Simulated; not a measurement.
# Calculated with an electronic-structure code: InSe, relaxation

input.yaml:

```yaml
crystal:
  lattice:
    - [4.593984, 0.0, 0.0]
    - [0.0, 11.006119, 0.0]
    - [0.0, 0.0, 4.074808]
  atoms:
    - { symbol: In, position: [0.125, 0.121, 0.25] }
    - { symbol: In, position: [0.875, 0.879, 0.75] }
    - { symbol: In, position: [0.625, 0.379, 0.75] }
    - { symbol: In, position: [0.375, 0.621, 0.25] }
    - { symbol: Se, position: [0.505, 0.855, 0.25] }
    - { symbol: Se, position: [0.495, 0.145, 0.75] }
    - { symbol: Se, position: [0.005, 0.645, 0.75] }
    - { symbol: Se, position: [0.995, 0.355, 0.25] }
  symmetry: { tolerance: 0.0003 }
kpoints:
  mp_grid: { grid: [6, 3, 7], shift: [0, 0, 0] }
magnetization:
  spin_polarized: false
scf:
  occupations: { method: fermi_dirac, width: 0.0407 }
  lower_state_search: "off"
hamiltonian:
  pseudopotentials: { kind: paw }
  xc: pbe
basis:
  ecutwfc: 420
  fft_grid_basis: typed
relax:
  max_steps: 80
output:
  forces: true
  stress: true
  eigenvalues: true
  bader: true
  populations: true
  elf: true
  write_potential: true
  volumetric_format: npy
  dos:
    e_range: [-12, 8]
    de: 0.05
    projected: { site_lists: { In: [In], Se: [Se] } }
  write_density: true
checkpoint:
  read: saved_state
```

The command:

```bash
dft run input.yaml --threads 2 --pin off --max-ram 2560MiB --backend cpu --events-out ev --progress --plain --runs-dir out
```

Origin of the cell: a known structure type with other elements, at an estimated volume, so it need not be a known compound.

The saved state is a converged single point of the same cell.

Steps:

```
step  ΔF (meV/atom)  max force component (eV/Å)  SCF iterations  step was
   1            0.0                       0.824               7  accepted
   2          -37.7                       0.264               6  accepted
   3          -45.0                       0.109               7  accepted
   4          -46.0                       0.064               5  accepted
   5          -48.3                       0.026               7  accepted
   6          -48.8                       0.041               8  accepted
   7          -49.0                       0.002               7  accepted
   8          -49.0                       0.002               2  accepted
```

Step 1, with forces in eV/Å:

```xyz
8
Lattice="4.594 0.000 0.000 0.000 11.006 0.000 0.000 0.000 4.075" Properties=species:S:1:pos:R:3:forces:R:3 pbc="T T T" step=1
In    0.574    1.332    1.019   -0.502   -0.824    0.000
In    4.020    9.674    3.056    0.502    0.824    0.000
In    2.871    4.171    3.056   -0.502    0.824    0.000
In    1.723    6.835    1.019    0.502   -0.824    0.000
Se    2.320    9.410    1.019   -0.437    0.373    0.000
Se    2.274    1.596    3.056    0.437   -0.373    0.000
Se    0.023    7.099    3.056   -0.437   -0.373    0.000
Se    4.571    3.907    1.019    0.437    0.373    0.000
```

Step 2, with forces in eV/Å:

```xyz
8
Lattice="4.594 0.000 0.000 0.000 11.006 0.000 0.000 0.000 4.075" Properties=species:S:1:pos:R:3:forces:R:3 pbc="T T T" step=2
In    0.474    1.160    1.019    0.142    0.264    0.000
In    4.120    9.846    3.056   -0.142   -0.264    0.000
In    2.771    4.343    3.056    0.142   -0.264    0.000
In    1.823    6.663    1.019   -0.142    0.264    0.000
Se    2.267    9.436    1.019    0.013   -0.264    0.000
Se    2.327    1.570    3.056   -0.013    0.264    0.000
Se   -0.030    7.073    3.056    0.013    0.264    0.000
Se    4.624    3.933    1.019   -0.013   -0.264    0.000
```

Step 3, with forces in eV/Å:

```xyz
8
Lattice="4.594 0.000 0.000 0.000 11.006 0.000 0.000 0.000 4.075" Properties=species:S:1:pos:R:3:forces:R:3 pbc="T T T" step=3
In    0.569    1.151    1.019    0.109   -0.044    0.000
In    4.025    9.856    3.056   -0.109    0.044    0.000
In    2.866    4.352    3.056    0.109    0.044    0.000
In    1.728    6.654    1.019   -0.109   -0.044    0.000
Se    2.202    9.362    1.019    0.094    0.081    0.000
Se    2.392    1.644    3.056   -0.094   -0.081    0.000
Se   -0.095    7.147    3.056    0.094   -0.081    0.000
Se    4.689    3.859    1.019   -0.094    0.081    0.000
```

Step 4, with forces in eV/Å:

```xyz
8
Lattice="4.594 0.000 0.000 0.000 11.006 0.000 0.000 0.000 4.075" Properties=species:S:1:pos:R:3:forces:R:3 pbc="T T T" step=4
In    0.587    1.147    1.019    0.063   -0.064    0.000
In    4.007    9.859    3.056   -0.063    0.064    0.000
In    2.884    4.356    3.056    0.063    0.064    0.000
In    1.710    6.650    1.019   -0.063   -0.064    0.000
Se    2.207    9.362    1.019    0.050    0.055    0.000
Se    2.387    1.644    3.056   -0.050   -0.055    0.000
Se   -0.090    7.147    3.056    0.050   -0.055    0.000
Se    4.684    3.859    1.019   -0.050    0.055    0.000
```

Step 5, with forces in eV/Å:

```xyz
8
Lattice="4.594 0.000 0.000 0.000 11.006 0.000 0.000 0.000 4.075" Properties=species:S:1:pos:R:3:forces:R:3 pbc="T T T" step=5
In    0.678    1.082    1.019    0.006   -0.026    0.000
In    3.916    9.924    3.056   -0.006    0.026    0.000
In    2.975    4.421    3.056    0.006    0.026    0.000
In    1.619    6.585    1.019   -0.006   -0.026    0.000
Se    2.182    9.335    1.019    0.013   -0.014    0.000
Se    2.412    1.671    3.056   -0.013    0.014    0.000
Se   -0.115    7.174    3.056    0.013    0.014    0.000
Se    4.709    3.832    1.019   -0.013   -0.014    0.000
```

Step 6, with forces in eV/Å:

```xyz
8
Lattice="4.594 0.000 0.000 0.000 11.006 0.000 0.000 0.000 4.075" Properties=species:S:1:pos:R:3:forces:R:3 pbc="T T T" step=6
In    0.758    1.006    1.019   -0.041   -0.039    0.000
In    3.836   10.000    3.056    0.041    0.039    0.000
In    3.055    4.497    3.056   -0.041    0.039    0.000
In    1.539    6.509    1.019    0.041   -0.039    0.000
Se    2.183    9.281    1.019   -0.009    0.026    0.000
Se    2.411    1.725    3.056    0.009   -0.026    0.000
Se   -0.114    7.228    3.056   -0.009   -0.026    0.000
Se    4.708    3.778    1.019    0.009    0.026    0.000
```

Step 8, with forces in eV/Å:

```xyz
8
Lattice="4.594 0.000 0.000 0.000 11.006 0.000 0.000 0.000 4.075" Properties=species:S:1:pos:R:3:forces:R:3 pbc="T T T" step=8
In    0.735    1.013    1.019    0.000    0.001    0.000
In    3.859    9.993    3.056    0.000   -0.001    0.000
In    3.032    4.490    3.056    0.000   -0.001    0.000
In    1.562    6.516    1.019    0.000    0.001    0.000
Se    2.189    9.293    1.019    0.000    0.002    0.000
Se    2.405    1.713    3.056    0.000   -0.002    0.000
Se   -0.108    7.216    3.056    0.000   -0.002    0.000
Se    4.702    3.790    1.019    0.000    0.002    0.000
```

| Item | Value |
| --- | --- |
| Free energy lowered by | 49.0 meV/atom |
| Final pressure | 1.32 GPa |
| Relaxation steps listed | 8 |

Caveats: the SCF threshold is looser than advised for a stress; the relaxation held the start's symmetry, so the end may be a saddle point.

The run took 5.5 min on 2 threads of Arm Neoverse N1, with other jobs on the host, peak memory 0.72 GiB, from a saved density.
